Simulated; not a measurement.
# Formation energy of HfCo in the CsCl-type structure

Method: r²SCAN, scalar-relativistic; collinear spin; PAW, 500 eV, 10×10×10 k-mesh, Gaussian smearing of 0.05 eV. The datasets are the program's generated set soft_2.

The start was a prototype's sites filled with these elements; the Crystallography Open Database holds the compound in this structure.

Symmetry: Pm-3m, No. 221, cubic system. The conventional cell has a = 3.171 Å, b = 3.171 Å, c = 3.171 Å, α = 90.00°, β = 90.00°, γ = 90.00°. Around Hf (site symmetry m-3m) lie 8 Co at 2.75 Å. Co (site symmetry m-3m) is surrounded by 8 Hf at 2.75 Å. (Shells end 15 % past the nearest neighbour.)

The elements were computed in their standard states with the same datasets, cutoff and functional. The compound's run is ferromagnetic, with site spin moments Hf -0.19; Co 1.44 μB. Total energies depend on the potentials used, so only differences within one code and one set of settings carry meaning.

Energy of the relaxed cell (2 atoms, smearing extrapolated to zero): -20865.436 eV. Elements, in eV/atom: Hf -15733.062, Co -5131.527.

What is the formation energy?

[-20865.436 − (1 × -15733.062 + 1 × -5131.527)] / 2 = -0.42 eV/atom, or -41 kJ per mole of atoms.

The value is for 0 K, without zero-point energy. A negative value shows stability against the elements alone, not against other compounds or structures.

No spin–orbit coupling, a notable omission for heavy elements. The run wasn't fully tested for a lower electronic state. Site moments are of spin, integrated over atomic spheres.

Cost: the run behind this (2 atoms in its input, 2 SCF iterations) took 22 s (wall time) on 2 threads of Arm Neoverse V2, with a peak memory of 0.47 GiB. The command was `dft run input.yaml --threads 2 --pin off --max-ram 2662MiB --backend cpu --events-out ev --progress --plain --runs-dir out`. The host was shared, so the time is rough. The program was a development build.
